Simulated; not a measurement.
## A sheet of InAsCl2 under strain

A free-standing layer, 4 atoms in a cell of 4.446 × 4.446 Å at 120° (chair type), 5.32 Å between its outer nuclei, built from a prototype, its stability not tested in these runs. The program: PBE+D3(BJ), PAW, 420 eV, 9×9×1 mesh. It is strained by x per cent equally along both axes, atoms relaxed; y is the tensile stress along x per length. The small cell can't ripple, as a free sheet would under compression.

| x (%) | y (N/m) |
| --- | --- |
| -4.0 | -1.79 |
| -2.0 | -0.83 |
| 0.0 | -0.01 |
| 2.0 | 0.68 |
| 4.0 | 1.25 |
| 7.0 | ? |

**Question.** Fit y = c1 x + c2 x² to the other rows, give the stiffness, and predict the missing row.

**Answer.** Least squares on the rows shown. y = 0.3795 x − 0.01699 x². The stiffness C11 + C12 is 100 c1 = 38 N/m, and the parabola would peak at x = 11 %, far outside the rows, so that is no strength. At x = 7.0 the fit asked for gives 1.82 N/m. The run gave 1.85 N/m, so the fit is 0.03 N/m too low, a small miss on the scale of the series. The form still works here, 38 % of the fitted range beyond its end.

Wall time of the runs with 4 atoms in the input, where recorded: PBE+D3(BJ) cell relaxation, 39 s; PBE+D3(BJ) relaxation (5 runs), 86 s to 2 min each. They ran on one thread (processor not recorded). This isn't a like-for-like benchmark. The program was a development build.
